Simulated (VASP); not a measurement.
# BeTe in VASP: notebook, part 2 of 2

VASP 6.6.1. The steps go on from the part before.

### 3 Single point, PBE+D3(BJ)

This run uses another cell than the first one, of 191.20 Å³/atom, 0.981 times its volume.

Contents of INCAR:

```
SYSTEM = BeTe
  PREC = Accurate
  ENCUT = 520
  EDIFF = 1E-6
  ISMEAR = 0
  SIGMA = 0.02
  LREAL = .FALSE.
  LASPH = .TRUE.
  NELM = 100
  ALGO = Fast
  ISIF = 2
  LWAVE = .FALSE.
  LCHARG = .FALSE.
  LDIPOL = .TRUE.
  IDIPOL = 3
  DIPOL = 0.5 0.5 0.500
  GGA = PE
  IVDW = 12
  NBANDS = 11
```

Contents of KPOINTS:

```
Automatic mesh
0
G
  9 9 1
  0 0 0
```

Contents of POSCAR:

```
BeTe
1.0
    3.9711116831      0.0000000000      0.0000000000
   -1.9855558416      3.4390835989      0.0000000000
    0.0000000000      0.0000000000     28.0000000000
Be Te
1 1
Direct
    0.3333333333      0.6666666667      0.5083571429
    0.6666666667      0.3333333333      0.4916428571
```

Potentials or basis: VASP PAW PBE potentials, release 64 (Be, Te).

The run is started by

```bash
$ cat potpaw_PBE.64/Be/POTCAR potpaw_PBE.64/Te/POTCAR > POTCAR
$ mpirun -np 1 vasp_std > vasp.out
```

OUTCAR:

```text
SYSTEM = BeTe
   PREC = Accurate
   ENCUT = 520
   EDIFF = 1E-6
   ISMEAR = 0
   LREAL = .FALSE.
   LASPH = .TRUE.
   NELM = 100
   ISIF = 2
   GGA = PE
   IVDW = 12
 IVDW          = 12

 ion  position               nearest neighbor table
   1  0.333  0.667  0.508-   2 2.34   2 2.34   2 2.34
   2  0.667  0.333  0.492-   1 2.34   1 2.34   1 2.34

  LATTYP: Found a hexagonal cell.
 ALAT       =     3.9711116831
 C/A-ratio  =     7.0509223196

  Lattice vectors:

 A1 = (   3.9711116831,   0.0000000000,   0.0000000000)
 A2 = (  -1.9855558416,   3.4390835989,   0.0000000000)
 A3 = (   0.0000000000,   0.0000000000,  28.0000000000)

Analysis of symmetry for initial positions (statically):
=====================================================================
 Subroutine PRICEL returns:
 Original cell was already a primitive cell.

 Routine SETGRP: Setting up the symmetry group for a
 hexagonal supercell.

 Subroutine GETGRP returns: Found  6 space group operations
 (whereof  6 operations were pure point group operations)
 out of a pool of 24 trial point group operations.

The static configuration has the point symmetry C_3v.

Analysis of symmetry for dynamics (positions and initial velocities):
=====================================================================
 Subroutine PRICEL returns:
 Original cell was already a primitive cell.

 Routine SETGRP: Setting up the symmetry group for a
 hexagonal supercell.

 Subroutine GETGRP returns: Found  6 space group operations
 (whereof  6 operations were pure point group operations)
 out of a pool of 24 trial point group operations.

The dynamic configuration has the point symmetry C_3v.

 Subroutine INISYM returns: Found  6 space group operations
 (whereof  6 operations are pure point group operations),
 and found     1 'primitive' translations

----------------------------------------------------------------------------------------

                                     Primitive cell

  volume of cell :     382.3956

  direct lattice vectors                    reciprocal lattice vectors
     3.971111683  0.000000000  0.000000000     0.251818654  0.145387568  0.000000000
    -1.985555842  3.439083599  0.000000000     0.000000000  0.290775136  0.000000000
     0.000000000  0.000000000 28.000000000     0.000000000  0.000000000  0.035714286

  length of vectors
     3.971111683  3.971111683 28.000000000     0.290775136  0.290775136  0.035714286

  position of ions in fractional coordinates (direct lattice)
     0.333333333  0.666666667  0.508357143
     0.666666667  0.333333333  0.491642857

  ion indices of the primitive-cell ions
   primitive index   ion index
                 1           1
                 2           2

----------------------------------------------------------------------------------------

 KPOINTS: Automatic mesh

Automatic generation of k-mesh.
 Grid dimensions read from file:
 generate k-points for:    9    9    1

 Generating k-lattice:

  Cartesian coordinates                     Fractional coordinates (reciprocal lattice)
     0.027979850  0.016154174  0.000000000     0.111111111  0.000000000  0.000000000
     0.000000000  0.032308348  0.000000000     0.000000000  0.111111111  0.000000000
     0.000000000  0.000000000  0.035714286     0.000000000  0.000000000  1.000000000

  Length of vectors
     0.032308348  0.032308348  0.035714286

[... 29 lines left out ...]
   NGXF,Y,Z  is equivalent  to a cutoff of  25.12, 25.12, 24.94 a.u.
 SYSTEM =  BeTe
   PREC   = accura    normal or accurate (medium, high low for compatibility)
   ISTART =      0    job   : 0-new  1-cont  2-samecut
   ICHARG =      2    charge: 1-file 2-atom 10-const
   ISPIN  =      1    spin polarized calculation?
   LNONCOLLINEAR =      F non collinear calculations
   LSORBIT =      F    spin-orbit coupling
   LASPH  =      T    aspherical Exc in radial PAW
   ENCUT  =  520.0 eV  38.22 Ry    6.18 a.u.   7.38  7.38 52.06*2*pi/ulx,y,z
   NELM   =    100;   NELMIN=  2; NELMDL= -5     # of ELM steps
   EDIFF  = 0.1E-05   stopping-criterion for ELM
   LREAL  =      F    real-space projection
   EDIFFG = 0.1E-04   stopping-criterion for IOM
   NSW    =      0    number of steps for IOM
   IBRION =     -1    ionic relax: 0-MD 1-quasi-New 2-CG
   NFREE  =      0    steps in history (QN), initial steepest desc. (CG)
   ISIF   =      2    stress and relaxation
   ISYM   =      2    0-nonsym 1-usesym 2-fastsym
   POTIM  = 0.5000    time-step for ionic-motion
   TEBEG  =    0.0;   TEEND  =   0.0 temperature during run
   PSTRESS=    0.0 pullay stress
   NELECT =       8.0000    total number of electrons
   NUPDOWN=      -1.0000    fix difference up-down
   EMIN   =  10.00;   EMAX   =-10.00  energy-range for DOS
   EFERMI =   0.00;   METHOD = LEGACY
   ISMEAR =     0;   SIGMA  =   0.02  broadening in eV -4-tet -1-fermi 0-gaus
   EFERMI_NEDOS =   21; number of points for ismear=-14 and -15
   IALGO  =     68    algorithm
   IMIX   =      4    mixing-type and parameters
     AMIX     =   0.40;   BMIX     =  1.00
     AMIX_MAG =   1.60;   BMIX_MAG =  1.00
  volume/ion in A,a.u.               =     191.20      1290.27
  Fermi-wavevector in a.u.,A,eV,Ry     =   0.451094  0.852444  2.768594  0.203486
  Thomas-Fermi vector in A             =   1.432147
   LORBIT       =      0    0 simple, 1 ext, 2 COOP (PROOUT), +10 PAW based schemes
   GGA     = PE    functional components
   LHFCALC =     F    Hartree Fock is set to
   AEXX    =    0.0000 exact exchange contribution
   IVDW    =    12    specifies the selected vdW correction
   LEPSILON=     F    determine dielectric tensor
   LRPA    =     F    only Hartree local field effects (RPA)
 non-spin polarized calculation
 RMM-DIIS sequential band-by-band and
 Gauss-broadening in eV      SIGMA  =   0.02
  energy-cutoff  :      520.00
  volume of cell :      382.40
 maximum number of plane-waves:     10407
 NGX is ok and might be reduce to    30
   NGX = 15   NGY = 15   NGZ =105

 number of electron       8.0000000 magnetization

 dipolmoment           0.000000      0.000000     -0.042962 electrons x Angstroem

 Free energy of the ion-electron system (eV)
  ---------------------------------------------------
  ext. energy  EPLUGINS =         0.00000000
  ---------------------------------------------------
  free energy    TOTEN  =        -7.07900270 eV

  energy without entropy =       -7.07900270  energy(sigma->0) =       -7.07900270

 E-fermi :  -4.4171     XC(G=0):  -1.5192

 val. band max:       -4.5091265387   @ k =   0.0000   0.0000   0.0000
 cond. band min:      -1.4460915805   @ k =   0.4444   0.1111   0.0000
 fundamental gap:      3.0630349582
 Fermi energy:        -4.4170558420

 k-point     1 :       0.0000    0.0000    0.0000
  band No.  band energies     occupation
      1     -15.2221      2.00000
      2      -6.3582      2.00000
      3      -4.5091      2.00000
      4      -4.5091      2.00000
      5      -0.6467      0.00000
      6       0.1392      0.00000
      7       0.6542      0.00000
      8       0.6542      0.00000
      9       0.8996      0.00000
     10       1.1299      0.00000
     11       1.6376      0.00000
[... 141 lines left out ...]
 k-point    12 :       0.3333    0.3333    0.0000
  band No.  band energies     occupation
      1     -14.0536      2.00000
      2      -8.2398      2.00000
      3      -7.6630      2.00000
      4      -4.5557      2.00000
      5      -1.4458      0.00000
      6       1.4909      0.00000
      7       2.9681      0.00000
      8       3.6837      0.00000
      9       3.6910      0.00000
     10       3.7028      0.00000
     11       4.4741      0.00000

------------------------ aborting loop because EDIFF is reached ----------------------------------------

 vacuum level on the upper side and lower side of the slab       (xc-potential included)        -0.286         0.272

 Edisp (eV)   -0.29138

 E8    (eV) :    -0.1327

  FORCE on cell =-STRESS in cart. coord.  units (eV):
  Direction    XX          YY          ZZ          XY          YZ          ZX
  --------------------------------------------------------------------------------------
  -------------------------------------------------------------------------------------
  Total      -0.00731    -0.00731    -0.13638     0.00000     0.00000     0.00000
  in kB      -0.03062    -0.03062    -0.57141     0.00000     0.00000     0.00000
  external pressure =       -0.21 kB  Pullay stress =        0.00 kB

 VOLUME and BASIS-vectors are now :
 -----------------------------------------------------------------------------
  energy-cutoff  :      520.00
  volume of cell :      382.40
      direct lattice vectors                 reciprocal lattice vectors
     3.971111683  0.000000000  0.000000000     0.251818654  0.145387568  0.000000000
    -1.985555842  3.439083599  0.000000000     0.000000000  0.290775136  0.000000000
     0.000000000  0.000000000 28.000000000     0.000000000  0.000000000  0.035714286

 POSITION                                       TOTAL-FORCE (eV/Angst)
 -----------------------------------------------------------------------------------
     -0.00000      2.29272     14.23400        -0.000000      0.000000     -0.288123
      1.98556      1.14636     13.76600         0.000000     -0.000000      0.288123
 -----------------------------------------------------------------------------------
    total drift:                                0.000000     -0.000000     -0.000141

  FREE ENERGIE OF THE ION-ELECTRON SYSTEM (eV)
  ---------------------------------------------------
  free  energy   TOTEN  =        -7.3703848466 eV

  energy  without entropy=       -7.3703848466  energy(sigma->0) =       -7.37038485

 vacuum level on the upper side and lower side of the slab         0.878         1.447
```

OSZICAR:

```text
N       E                     dE             d eps       ncg     rms          rms(c)
DAV:   1     0.480433083101E+02    0.48043E+02   -0.19581E+03   264   0.431E+02
DAV:   2    -0.220353335080E+01   -0.50247E+02   -0.43740E+02   410   0.685E+01
DAV:   3    -0.713604049100E+01   -0.49325E+01   -0.49243E+01   358   0.306E+01
[... 15 lines left out ...]
RMM:  19    -0.707898405266E+01   -0.16875E-04   -0.91043E-07   356   0.300E-03    0.257E-03
RMM:  20    -0.707899619892E+01   -0.12146E-04   -0.48706E-07   349   0.231E-03    0.134E-03
RMM:  21    -0.707900047763E+01   -0.42787E-05   -0.10457E-07   319   0.125E-03    0.103E-03
RMM:  22    -0.707900198881E+01   -0.15112E-05   -0.20358E-08   301   0.847E-04    0.684E-04
RMM:  23    -0.707900269897E+01   -0.71017E-06   -0.88640E-09   282   0.809E-04
   1 F= -.73703848E+01 E0= -.73703848E+01  d E =-.174260E-12
```

stdout:

```text
POSCAR found type information on POSCAR BeTe
 POSCAR found :  2 types and       2 ions
 scaLAPACK will be used
 LDA part: xc-table for (Slater+PW92), standard interpolation
 POSCAR, INCAR and KPOINTS ok, starting setup
 FFT: planning ... GRIDC
 FFT: planning ... GRID_SOFT
 FFT: planning ... GRID
 WAVECAR not read
 entering main loop
```

It took 83 s on 1 thread of Intel Xeon Platinum 8559C (Emerald Rapids), shared host; peak memory 0.47 GiB.

What came out:

| Property | Result |
| --- | --- |
| Free energy | -7.3704 eV |
| Largest force | 0.288 eV/Å |
| Band gap on the k mesh | 3.06 eV, indirect (least direct gap 3.11 eV) |
| Dispersion energy per atom | -0.146 eV |

Forces on the atoms (eV/Å):
```
Be   0.000  0.000 -0.288
Te   0.000  0.000  0.288
```

Caveat: spin-orbit coupling is left out, which moves the levels of the heavy elements. Expect the measured gap to be larger: semilocal functionals such as PBE lack the derivative discontinuity.

### 4 Single point, PBE+D3(BJ)

This run uses another cell than the first one, of 191.20 Å³/atom, 0.981 times its volume.

Contents of INCAR:

```
ALGO = Fast ; DIPOL = 0.5 0.5 0.500
EDIFF = 1E-6 ; ENCUT = 520
GGA = PE ; IDIPOL = 3
ISIF = 2 ; ISMEAR = 0
IVDW = 12 ; LASPH = True
LCHARG = False ; LDIPOL = True
LREAL = False ; LWAVE = False
NBANDS = 11 ; NELM = 60
PREC = Accurate ; SIGMA = 0.1
```

Contents of KPOINTS:

```
k-points
0
Gamma
  6 6 1
```

POSCAR is that of step 3.

The run is started by

```bash
$ cat potpaw_PBE.64/Be/POTCAR potpaw_PBE.64/Te/POTCAR > POTCAR
$ mpirun -np 1 vasp_std > vasp.out
```

It took 55 s on 1 thread of Intel Xeon Platinum 8559C (Emerald Rapids), shared host; peak memory 0.43 GiB.

Results (log left out):

```yaml
Free_energy: -7.3676 eV
Largest_force: 0.291 eV/Å
Band_gap_on_the_k_mesh: 3.04 eV, indirect (least direct gap 3.11 eV)
Dispersion_energy_per_atom: -0.146 eV
```

Forces in eV/Å, atoms in the order of the input:
```
Be   0.000  0.000 -0.291
Te   0.000  0.000  0.291
```

Levels at points of the mesh, in eV from the valence-band top:
| k point | band 2 | band 3 | band 4 | band 5 | band 6 | band 7 |
| --- | --- | --- | --- | --- | --- | --- |
| (0.00, 0.00, 0.00) | -1.85 | 0.00 | 0.00 | 3.86 | 4.65 | 5.16 |
| (0.50, 0.00, 0.00) | -4.24 | -1.44 | -0.33 | 3.04 | 3.79 | 7.10 |

Caveat: spin-orbit coupling is left out, which moves the levels of the heavy elements.

### 5 Overview

| cell | k mesh | smearing | gap on the mesh (eV) | largest force (eV/Å) |
| --- | --- | --- | --- | --- |
| P3m1, 194.83 Å³/atom | 9 × 9 × 1 | gaussian 0.02 eV | 3.05 | - |
| P3m1, 191.2 Å³/atom | 9 × 9 × 1 | gaussian 0.02 eV | 3.06 | 0.29 |
| P3m1, 191.2 Å³/atom | 6 × 6 × 1 | gaussian 0.1 eV | 3.04 | 0.29 |

Alike in all rows: task single point; level PBE+D3(BJ); potentials or basis VASP PAW PBE potentials, release 64 (Be, Te); no spin polarisation; cutoff (eV) 520.

On the cell as given the gap runs from 3.04 eV (PBE+D3(BJ)) to 3.06 eV (PBE+D3(BJ)); the meshes differ, which moves gaps too.

Caveats: spin-orbit coupling is left out, which moves the levels of the heavy elements.

Absolute energies hang on the potentials; compare differences alone.
